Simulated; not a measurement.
All numbers below come from DFT PBE, scalar-relativistic, plane waves, PAW. Settings: cutoff 420 eV, Γ-centred meshes spaced at most about 0.3 Å⁻¹, and about 0.25 Å⁻¹ or finer for metals (2π included), Gaussian smearing. No spin polarisation.

These are static total energies at zero pressure.

Two relaxed structures of SiSbTe3:

A.

```yaml
crystal:
  lattice:
    - [5.70218, 0.00000, 0.00000]
    - [0.00000, 5.70218, 0.00000]
    - [0.00000, 0.00000, 5.70218]
  atoms:
    - { symbol: Si, position: [0.00000, 0.00000, 0.00000] }
    - { symbol: Sb, position: [0.50000, 0.50000, 0.50000] }
    - { symbol: Te, position: [0.50000, 0.50000, 0.00000] }
    - { symbol: Te, position: [0.00000, 0.50000, 0.50000] }
    - { symbol: Te, position: [0.50000, 0.00000, 0.50000] }
```

B.

```yaml
crystal:
  lattice:
    - [5.26679, 0.00000, 0.00000]
    - [0.00000, 5.26679, 0.00000]
    - [0.00000, 0.00000, 5.26679]
  atoms:
    - { symbol: Si, position: [0.00000, 0.00000, 0.00000] }
    - { symbol: Sb, position: [0.50000, 0.50000, 0.50000] }
    - { symbol: Te, position: [0.50000, 0.00000, 0.00000] }
    - { symbol: Te, position: [0.00000, 0.50000, 0.00000] }
    - { symbol: Te, position: [0.00000, 0.00000, 0.50000] }
```

Problem. Which arrangement of the elements on these sites is preferred, and by what margin?

Solution. B is lower, by 0.46 eV/atom. The two share one framework of sites and differ in which element sits where. A has the cubic perovskite type, space group Pm-3m (No. 221), 37.1 Å³/atom and no gap on its mesh; B has the cubic perovskite type, space group Pm-3m (No. 221), 29.2 Å³/atom and no gap. Counting all near atoms (for each partner element, those within 1.25 times its shortest distance or 1.15 times the sum of covalent radii, where it is the nearest in units of that sum or under 1.3; the shortest distance is added where it is long for a bond), A has Si 12 from 4.0 Å, Sb 6, Te 2 and B has Si 6, Sb 12 from 3.7 Å, Te 2. The denser one is the lower, and pressure would at first widen the difference. Even the lower one lies +0.44 eV/atom against the reference forms of the elements (uncorrected), so neither is stable at this level. Both come from invented guesses. Shaken at random and relaxed again, B falls into a cell with space group Cm (No. 8), 0.33 eV/atom lower and the lowest form computed, so it is a saddle point or a shallow minimum.

These runs have no spin–orbit coupling, which can matter for Sb and Te. In Pm-3m at 37.1 Å³/atom, Pm-3m at 29.2 Å³/atom an odd number of electrons in the primitive cell allows no gap without spin; a larger cell or a magnetic state could open one.
